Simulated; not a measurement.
## Trial structures of KHf2O2: starts and ends

Computed with DFT PBE, scalar-relativistic, plane waves, PAW. Settings: cutoff 420 eV, Γ-centred meshes spaced at most about 0.3 Å⁻¹, and about 0.25 Å⁻¹ or finer for metals (2π included), Gaussian smearing. No spin polarisation in the final relaxations.

Each guess was relaxed in cell and atoms at zero pressure, within the symmetry of its start. All energies are static (0 K, no zero-point motion). Coordination counts O atoms around Hf and K (those within 1.25 times the shortest such distance or 1.15 times the sum of covalent radii, 1.27 where that leaves under three; a plus sign parts nearer from farther groups; the shortest distance is added where it exceeds 1.18 times the sum of covalent radii).

| guess | made from | start group | V start (Å³/atom) | end group | V end (Å³/atom) | coordination at the end | gap on mesh (eV) | E over the lowest end (meV/atom) |
| --- | --- | --- | --- | --- | --- | --- | --- | --- |
| 1 | Rb2HgO2 type | I4/mmm | 17.5 | I4/mmm | 17.3 | K 2, Hf 4 | 0 | 0 |
| 2 | Ti2SeN2 type | P-3m1 | 15.8 | ? | ? | ? | ? | ? |
| 3 | CdN2Cl2 type | Cmmm | 24.8 | Cmmm | 19.5 | K 4, Hf 4 | 0 | 558 |
| 4 | PrSi2Os2 type | I4/mmm | 18.3 | I4/mmm | 16.9 | K 8 from 3.2 Å, Hf 4 | 0 | 376 |

Guess 2 as it starts:

```cif
data_structure
_symmetry_space_group_name_H-M 'P-3m1'
_symmetry_Int_Tables_number 164
_cell_length_a 3.6557
_cell_length_b 3.6557
_cell_length_c 6.8358
_cell_angle_alpha 90.000
_cell_angle_beta 90.000
_cell_angle_gamma 120.000
_cell_volume 79.12
loop_
_atom_site_label
_atom_site_type_symbol
_atom_site_symmetry_multiplicity
_atom_site_Wyckoff_symbol
_atom_site_fract_x
_atom_site_fract_y
_atom_site_fract_z
_atom_site_occupancy
K1 K 1 a 0.00000 0.00000 0.00000 1
Hf1 Hf 2 d 0.66667 0.33333 0.68663 1
O1 O 2 d 0.66667 0.33333 0.36708 1
```

Question: Fill in the missing row: what does this guess relax into, and where does it rank?

Answer: It ends in space group P-3m1 (No. 164), with a = 3.617 Å, c = 9.748 Å, 22.1 Å³/atom and no gap. It lies 194 meV/atom over the lowest end, above guess 1 and below guess 4. Counting O atoms around Hf and K, this end has K 6 from 4.3 Å, Hf 3+1 and the lowest (guess 1) has K 2, Hf 4.

```
K Hf O
1.0
     3.61657    0.00000    0.00000
    -1.80829    3.13204    0.00000
     0.00000    0.00000    9.74798
K Hf O
1 2 2
Direct
  0.00000 0.00000 0.00000
  0.66667 0.33333 0.62692
  0.33333 0.66667 0.37308
  0.66667 0.33333 0.38017
  0.33333 0.66667 0.61983
```

Energies over the elements count from the elements' standard structures at the same level (O₂ as a molecule), with no fitted energy shifts.

Question: Is the lowest end bound against the elements?

Answer: Yes: its formation energy is −1.62 eV/atom. It lies below the elements, which doesn't yet make it stable against other compounds or structures.

These runs have no spin–orbit coupling, which can matter for Hf. In I4/mmm at 17.3 Å³/atom, P-3m1, I4/mmm at 16.9 Å³/atom, Cmmm an odd number of electrons in the primitive cell allows no gap without spin; a larger cell or a magnetic state could open one. A magnetic state wasn't ruled out in cells without spin, among them P-3m1, I4/mmm at 16.9 Å³/atom. Cells relaxed within their symmetry can be saddle points. A lower structure may well exist outside this small set. Some structure types and database cells were kept out of the candidates from the start, so a known form may be missing.

Time and hardware: 4 of the runs behind this (PBE cell relaxation; inputs of 5 atoms) took 3.4 to 22 min of wall time each, on one thread of Arm Neoverse V1. Launch command: `dft run input.yaml --threads 1 --pin off --max-ram 2560MiB --backend cpu --events-out ev --progress --plain --runs-dir out`. The hosts were shared, and the program was a development build.
